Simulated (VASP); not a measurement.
## CeO: single point with PBE

CeO:

```
Ce O
1.0
     0.00000    2.42596    2.42596
     2.42596    0.00000    2.42596
     2.42596    2.42596    0.00000
Ce O
1 1
Direct
  0.50000 0.50000 0.50000
  0.00000 0.00000 0.00000
```

The cell comes from a database or a generator and needn't be the stable form of this composition.

* Program: VASP 6.6.1
* Task: single point
* Functional: PBE
* Potentials or basis: VASP PAW PBE potentials, release 64 (Ce, O)
* Cutoff: 520 eV
* k mesh: 7 × 7 × 7
* Occupations: gaussian, width 0.05 eV
* Spin: collinear spin, random start
* Starting moments: [-0.43, 0.0] μB

* Pressure: 14.2 GPa
* Band gap on the k mesh: none (metal or under the smearing width)
* Net moment: 0.00 μB per cell
* Valence electrons inside the program's atomic spheres: Ce 9.94; O 5.03

Levels at points of the mesh, in eV from the Fermi level:
Spin up:
```csv
k point,band 6,band 7,band 8,band 9,band 10,band 11,band 12,band 13
"(0.00, 0.00, 0.00)",-5.03,-5.03,-5.03,-0.32,0.90,0.90,0.90,0.92
```
Spin down:
```
           k point  band 5  band 6  band 7  band 8  band 9  band 10  band 11  band 12  band 13  band 14
(0.00, 0.00, 0.00)  -16.65   -5.03   -5.03   -5.03   -0.32     0.90     0.90     0.90     0.92     0.92
```

It took 22 s on 1 thread of Intel(R) Xeon(R) 6975P-C (Granite Rapids), on a shared host, peak memory 0.19 GiB.

Caveat: the magnetic or orbital state may not be the lowest; spin-orbit coupling is left out, which moves the levels of the heavy elements; without U or exact exchange the f levels are misplaced, which can close gaps and shift moments and volumes. The state reached can hang on the start; a lower one may exist.
